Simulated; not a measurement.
# Equation of state of palladium, simple cubic

These are results of DFT, BLYP, plane waves (420 eV) with PAW, scalar-relativistic, not measurements. The PAW files were generated under PBE, with cores re-solved for the functional.

The cell is scaled uniformly from the relaxed one, with fractional coordinates and shape fixed. Energies are extrapolated to zero smearing, pressures are those at the given smearing. Magnetic state: non-magnetic.

| V (Å³/atom) | E − E₀ (meV/atom) | P (GPa) |
| --- | --- | --- |
| 16.733 | 107.6 | 17.75 |
| 17.493 | 42.4 | 10.18 |
| 18.254 | 8.9 | 4.31 |
| 19.014 | 0.0 | -0.21 |
| 19.775 | 9.9 | -3.67 |
| 20.535 | 34.1 | -6.29 |
| 21.296 | 69.0 | -8.28 |

Q: Fit a third-order Birch-Murnaghan equation.

A: V₀ = 18.96 Å³/atom, B₀ = 100 GPa, B₀′ = 5.7.

Time and hardware: 7 timed runs behind this (BLYP equation of state) took 2 to 3 s of wall time each (median 2.2 s), on 2 threads (processor not recorded). The program was a development build.
